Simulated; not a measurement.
input.yaml

```yaml
crystal:
  lattice:
    - [0.0, 1.7865802205, 1.7865802205]
    - [1.7865802205, 0.0, 1.7865802205]
    - [1.7865802205, 1.7865802205, 0.0]
  atoms:
    - { symbol: Ni, position: [0.0, 0.0, 0.0] }
hamiltonian:
  xc: b3lyp
  pseudopotentials:
    kind: paw
    paw:
      Ni: "pseudopotentials/Ni.paw"
basis:
  ecutwfc: 420
  fft_grid_basis: typed
kpoints:
  mp_grid: { grid: [8, 8, 8], shift: [0, 0, 0] }
magnetization:
  spin_polarized: false
scf:
  occupations: { method: fermi_dirac, width: 0.1 }
```

and its output:

```
Engine: dft, x86_64-unknown-linux-gnu
Pseudopotentials: kind: paw
Pseudopotential: Ni, paw, valence charge 18, recommended cutoff 420 eV (normal) 
Functional definition: B3LYP
  parameter a0 = 0.2
  parameter ax = 0.72
  parameter ac = 0.81
  exchange = (1 - a0 - ax)*slater_x + ax*b88_x + a0*exact_x
  correlation = (1 - ac)*vwn_rpa_c + ac*lyp_c
Crystal: 1 atoms, lattice volume = 11.405 Å³
Basis set: ecut = 420 eV, 229 PW (Γ), exchange–correlation on 36×36×36 points (8 copies of the dense FFT grid, shifted against one another)
Bands: 13, of which v1, the nominal top of the filled ones, is band 9 counted from 1 (8 counted from 0)
Symmetry: 48 space group operations
Space group: Fm-3m (ITA 225), of the structure as read, at distance tolerance 2.3e-5 Å
k-points: 29 of 512
Non-local potential: Ni, projectors of the file, l = 0: 3, l = 1: 2, l = 2: 3, l = 3: 1
PAW form: soft (Blöchl's): semilocal exchange-correlation on the pseudo side does not see the compensation charge
PAW frozen core: Ni, regenerated for the run's functional, and the local potential with it (the file was generated under x = pbe(κ = 0.804, μ = 0.2195149727645171), c = pbe(β = 0.06672455060314922))
PAW one-centre angular grid: Ni, 590 points (default); XC on 64 Gauss nodes
Initial density: superposition of atomic densities (neutral atoms: chi_scale 0, normalization atom), corrected by the library's trained network
Initial wavefunctions: pseudopotential atomic-orbital guess
Functional: x = 0.1 slater + 0.9 b88, c = 0.19 vwn_rpa + 0.81 lyp, warm-up for x = 0.08 slater + 0.72 b88 + 0.2 exact, c = 0.19 vwn_rpa + 0.81 lyp
SCF iter   1: F=—  HF=-5846.557316 eV  |F-HF|=—  |Δ(HF+E_count)|=         —  Δρ=2.99e-2  dr2=6.89e-2  ethr=1.77e-3  ⟨swp⟩=6.8  Hψ=1675  notcnv=0
iter 2 solved again at ethr=1.88e-5 eV; its pass at ethr=3.83e-4 eV (dr2=3.39e-3 eV) is discarded
SCF iter   2: F=—  HF=-5846.546956 eV  |F-HF|=—  |Δ(HF+E_count)|=   1.04e-2  Δρ=5.56e-3  dr2=2.98e-3  ethr=1.88e-5  ⟨swp⟩=2.8  Hψ=1463  notcnv=0  defer=2
eigensolver tolerance schedule: the retry pair's looser diagonalisation over-reported the residual by 0.14 of it (diagonalisation noise at 0.14 of the residual, at the tolerance the schedule requests for it); recorded, not acted on — ethr = c·dr2/N_el stays at c = 1.0e-1
SCF iter   3: F=—  HF=-5846.546741 eV  |F-HF|=—  |Δ(HF+E_count)|=   2.15e-4  Δρ=1.44e-3  dr2=1.86e-4  ethr=1.66e-5  ⟨swp⟩=2.0  Hψ=656  notcnv=0  defer=1
SCF iter   4: F=—  HF=-5846.546760 eV  |F-HF|=—  |Δ(HF+E_count)|=   1.91e-5  Δρ=2.02e-4  dr2=1.32e-6  ethr=1.03e-6  ⟨swp⟩=3.0  Hψ=742  notcnv=0  defer=1
SCF iter   5: F=—  HF=-5846.546760 eV  |F-HF|=—  |Δ(HF+E_count)|=   1.75e-8  Δρ=5.22e-5  dr2=5.99e-8  ethr=7.34e-9  ⟨swp⟩=4.2  Hψ=1131  notcnv=0  defer=1
SCF iter   6: F=—  HF=-5846.546760 eV  |F-HF|=—  |Δ(HF+E_count)|=   5.25e-8  Δρ=3.43e-5  dr2=7.64e-8  ethr=3.33e-10  ⟨swp⟩=3.9  Hψ=965  notcnv=0  defer=1
SCF iter   7: F=-5846.546760 eV  HF=-5846.546760 eV  |F-HF|=2.00e-11  |Δ(HF+E_count)|=   1.31e-8  Δρ=1.42e-6  dr2=1.29e-10  ethr=3.33e-10  ⟨swp⟩=2.6  Hψ=675  notcnv=0
SCF 1 converged in 7 iterations: F = -5846.546760 eV  dr2 = 1.29e-10
Initial density: handed on by an earlier stage of this run
Initial wavefunctions: those handed on with the density
Functional: x = 0.08 slater + 0.72 b88 + 0.2 exact, c = 0.19 vwn_rpa + 0.81 lyp
Frozen-core exchange: fock
iter 1 solved again at ethr=1.03e-3 eV; its pass at ethr=1.00e-1 eV (dr2=1.85e-1 eV) is discarded
SCF iter   1: F=—  HF=-5845.110758 eV  |F-HF|=—  |Δ(HF+E_count)|=         —  Δρ=5.34e-2  dr2=2.18e-1  ethr=1.03e-3  ⟨swp⟩=2.1  Hψ=1510  notcnv=0
SCF iter   2: F=—  HF=-5845.142622 eV  |F-HF|=—  |Δ(HF+E_count)|=   3.19e-2  Δρ=4.37e-2  dr2=1.11e-1  ethr=1.03e-3  ⟨swp⟩=3.1  Hψ=990  notcnv=0
SCF iter   3: F=—  HF=-5845.105917 eV  |F-HF|=—  |Δ(HF+E_count)|=   3.67e-2  Δρ=1.17e-2  dr2=1.42e-2  ethr=5.89e-4  ⟨swp⟩=3.0  Hψ=899  notcnv=0
SCF iter   4: F=—  HF=-5845.110138 eV  |F-HF|=—  |Δ(HF+E_count)|=   4.22e-3  Δρ=2.26e-3  dr2=7.67e-4  ethr=5.60e-5  ⟨swp⟩=2.3  Hψ=676  notcnv=0
SCF iter   5: F=—  HF=-5845.111011 eV  |F-HF|=—  |Δ(HF+E_count)|=   8.73e-4  Δρ=6.70e-4  dr2=7.86e-5  ethr=1.70e-6  ⟨swp⟩=3.2  Hψ=817  notcnv=0
SCF iter   6: F=-5845.111127 eV  HF=-5845.111132 eV  |F-HF|=5.34e-6  |Δ(HF+E_count)|=   1.21e-4  Δρ=3.06e-4  dr2=1.25e-5  ethr=9.67e-8  ⟨swp⟩=3.0  Hψ=887  notcnv=0  defer=1
SCF 2 stopped early in 6 iterations: F = -5845.111127 eV  dr2 = 1.25e-5
hybrid outer 1: dexx = +5.214e-2 eV, tail = 1.47e-4 eV
Frozen-core exchange: fock
SCF iter   1: F=—  HF=-5845.112510 eV  |F-HF|=—  |Δ(HF+E_count)|=         —  Δρ=3.59e-4  dr2=1.28e-5  ethr=4.09e-6  ⟨swp⟩=2.7  Hψ=779  notcnv=0
SCF iter   2: F=—  HF=-5845.112522 eV  |F-HF|=—  |Δ(HF+E_count)|=   1.13e-5  Δρ=2.27e-4  dr2=3.00e-6  ethr=5.28e-8  ⟨swp⟩=4.0  Hψ=914  notcnv=0
SCF iter   3: F=—  HF=-5845.112522 eV  |F-HF|=—  |Δ(HF+E_count)|=   6.28e-7  Δρ=9.95e-5  dr2=8.89e-7  ethr=1.20e-8  ⟨swp⟩=3.0  Hψ=873  notcnv=0
SCF iter   4: F=—  HF=-5845.112523 eV  |F-HF|=—  |Δ(HF+E_count)|=   8.89e-7  Δρ=4.11e-5  dr2=1.73e-7  ethr=3.12e-9  ⟨swp⟩=2.5  Hψ=679  notcnv=0  defer=1
SCF iter   5: F=-5845.112523 eV  HF=-5845.112523 eV  |F-HF|=3.81e-8  |Δ(HF+E_count)|=   2.61e-7  Δρ=2.99e-5  dr2=8.58e-8  ethr=3.73e-10  ⟨swp⟩=2.9  Hψ=756  notcnv=0  defer=4
SCF 3 converged in 5 iterations: F = -5845.112523 eV  dr2 = 8.58e-8
hybrid outer 2: dexx = +2.282e-5 eV, tail = 2.72e-7 eV, Δε = 1.69e-2 eV (about 1.15e-3 eV left of the loop's levels)
hybrid SCF converged: 2 outer / 11 inner (+7 warm-up), last move |dexx| = 2.28e-5 eV, tail = 2.72e-7 eV
Stability not checked: this state was not tested for a lower state beside it, because the functional holds exact exchange (a hybrid, or Hartree-Fock), whose exchange loop this test does not read (fock_operator; see scf.lower_state_search)
Free energy (F): -5845.112524 eV
Frozen-core exchange: fock
Harris-Foulkes:  -5845.112524 eV  (|F-HF|=3.81e-8)
Internal energy: -5845.079916 eV  (E = F + TS)
E sigma→0 (E₀):  -5845.096220 eV
Entropy (-TS):   -0.032608 eV (-32.608 meV/atom)
Fermi energy:    16.510325 eV
--- Per-component energies (eV) ---
  E_band       = -341.171814
  E_kinetic    = 285.353391
  E_local      = -3535.815274  (includes V_loc(G=0)·N_el)
  E_nonlocal   = 641.158007
  E_hartree    = 1485.710203
  E_xc         = -68.474685
  E_vxc        = -87.741501  (∫ρ·V_xc dr)
  E_exx        = -82.127113  (= α·E_x^exact, valence–valence)
  E_paw        = -1577.508571  (= ΣΔE_a)
  E_vpaw       = -451.306693  (= ΣTr[D̂ρ^β])
  E_aug_tail   = 0.000415  (compensation charges beyond the density's cutoff)
  E_ewald      = -2993.233330
  E_core_change = -0.142959  (= ΣΔE_core)
  E_smearing   = -0.032608  (= −TS)
  E_closure    = -0.000000  (closes the sum)
  Σ components = -5845.112524   (vs F -5845.112524, Δ=-9.09e-13)
--- Band table (eV; the first three rows and the last of 29) ---
  k-point 0: bands = ["-90.6241", "-49.7189", "-49.7189", "-49.7189", "7.3998", "14.0944", "14.0944", "14.0944", "14.9114", "14.9114", "41.7078"]
  k-point 1: bands = ["-90.6195", "-49.7516", "-49.7248", "-49.7248", "8.0491", "13.9569", "14.2179", "14.2179", "14.8933", "14.8933", "38.9010"]
  k-point 2: bands = ["-90.6081", "-49.8313", "-49.7393", "-49.7393", "9.7673", "13.8769", "14.1845", "14.1845", "15.2660", "15.2660", "32.6170"]
  k-point 28: bands = ["-90.5812", "-49.8737", "-49.8737", "-49.8128", "12.3967", "13.4626", "13.4626", "14.8795", "16.9780", "25.8989", "25.8989"]
  guard bands above this table: 2 of the run's 13 bands. The solve was not asked for them (output.publish_guard_bands: true or output.eigenvalues: true publishes all)
```

Time and hardware: the run behind this took 4.3 s on 4 threads (processor not recorded). The program was a development build.
